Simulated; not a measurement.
LaVO₃: input and output

input.yaml

```yaml
crystal:
  lattice:
    - [4.106789, 0.0, 0.0]
    - [0.0, 4.106789, 0.0]
    - [0.0, 0.0, 4.106789]
  atoms:
    - { symbol: V, position: [0.0, 0.0, 0.0], spin: 2.0 }
    - { symbol: O, position: [0.5, 0.0, 0.0] }
    - { symbol: O, position: [0.0, 0.5, 0.0] }
    - { symbol: O, position: [0.0, 0.0, 0.5] }
    - { symbol: La, position: [0.5, 0.5, 0.5] }
  symmetry: { detect: false, time_reversal: true }
kpoints:
  mp_grid: { grid: [6, 6, 6], shift: [0, 0, 0] }
  band_path:
    path:
      - [0.0, 0.0, 0.0]
      - [0.0, 0.5, 0.0]
      - [0.5, 0.5, 0.0]
      - [0.0, 0.0, 0.0]
      - [0.5, 0.5, 0.5]
      - [0.0, 0.5, 0.0]
      - [0.5, 0.5, 0.5]
      - [0.5, 0.5, 0.0]
    npoints: 8
magnetization:
  spin_polarized: true
scf:
  occupations: { method: fermi_dirac, width: 0.0712 }
  lower_state_search: "off"
  max_iter: 200
hamiltonian:
  pseudopotentials: { kind: paw }
  xc: pbe
  hubbard:
    projectors: all-electron-ortho-atomic
    sites: [{ species: V, l: d, u_eff: 4.87 }]
basis:
  ecutwfc: 420
  fft_grid_basis: typed
output:
  forces: true
  stress: true
  eigenvalues: true
  bader: true
  populations: true
  elf: true
  write_potential: true
  volumetric_format: npy
  dos:
    e_range: [-12, 8]
    de: 0.05
    projected: { site_lists: { La: [La], O: [O], V: [V] } }
  write_density: true
checkpoint:
  read: saved_state
```

Command:

```sh
dft run input.yaml --threads 1 --pin off --max-ram 2560MiB --backend cpu --events-out ev --progress --plain --runs-dir out
```

The run starts from an earlier solution of this cell. Magnetic state (reached from a saved solution, and it need not be the lowest): V1 up.

Output (shortened):

```
SCF iter   1: F=—  Δρ=6.64e-3  dr2=3.09e-3  dr2_m=6.27e-3  M=2.000 μB ∫|m|=2.094 μB
SCF iter   2: F=—  Δρ=2.94e-3  dr2=1.39e-3  dr2_m=8.11e-5  M=2.000 μB ∫|m|=2.096 μB
SCF iter   3: F=—  Δρ=8.90e-4  dr2=1.35e-4  dr2_m=8.56e-6  M=2.000 μB ∫|m|=2.097 μB
SCF iter   4: F=—  Δρ=8.88e-5  dr2=7.07e-6  dr2_m=6.22e-7  M=2.000 μB ∫|m|=2.098 μB
SCF iter   5: F=—  Δρ=4.01e-5  dr2=1.50e-6  dr2_m=1.11e-7  M=2.000 μB ∫|m|=2.098 μB
SCF iter   6: F=—  Δρ=2.51e-5  dr2=5.66e-7  dr2_m=6.72e-8  M=2.000 μB ∫|m|=2.098 μB
SCF iter   7: F=—  Δρ=1.40e-5  dr2=2.14e-7  dr2_m=2.28e-8  M=2.000 μB ∫|m|=2.098 μB
SCF iter   8: F=-10868.0508 eV  Δρ=4.25e-6  dr2=1.52e-8  dr2_m=3.58e-9  M=2.000 μB ∫|m|=2.098 μB
Magnetization: 2.0000 μB (22.0000 up, 20.0000 down)
Absolute magnetization: 2.1027 μB (∫|ρ↑−ρ↓|, with the PAW one-centre terms)
Spin contamination: 0.0095 ħ² per cell (⟨S²⟩ above its minimum at these occupations)
Per-site moments (μB) at R_I (Å): [(1.5749, 0.8470), (-0.0028, 0.8470), (-0.0028, 0.8470), (-0.0028, 0.8470), (0.0164, 1.1979)]
Free energy (F): -10868.0508 eV
Harris-Foulkes:  -10868.0508 eV  (|F-HF|=1.82e-8)
Internal energy: -10868.0508 eV  (E = F + TS)
E sigma→0 (E₀):  -10868.0508 eV
Entropy (-TS):    0.0000 eV (-0.000 meV/atom)
Fermi energy:    11.7228 eV
--- Stress (GPa, compression-positive) ---
      -14.4825      -0.7062      -0.7062
       -0.7062     -14.4823       0.7062
       -0.7062       0.7062     -14.4825
  P = ⅓ Tr σ = -14.4824 GPa (-144.824 kbar)
--- Bader charges: 5 sites ---
  site symbol  charge [e]  shift [e]    m [muB]
     0      V      1.9708     0.0004     1.8492
     1      O     -1.3566     0.0001     0.0410
     2      O     -1.3566     0.0001     0.0410
     3      O     -1.3566     0.0001     0.0410
     4     La      2.0990     0.0000     0.0278
```

Origin: a known structure type with other elements, at an estimated volume, so it need not be a known compound. Caveats: atoms or cell far from equilibrium.

Cost: the run behind this (5 atoms in its input) took 2.1 min (wall time) on one thread (processor not recorded). The program was a development build.
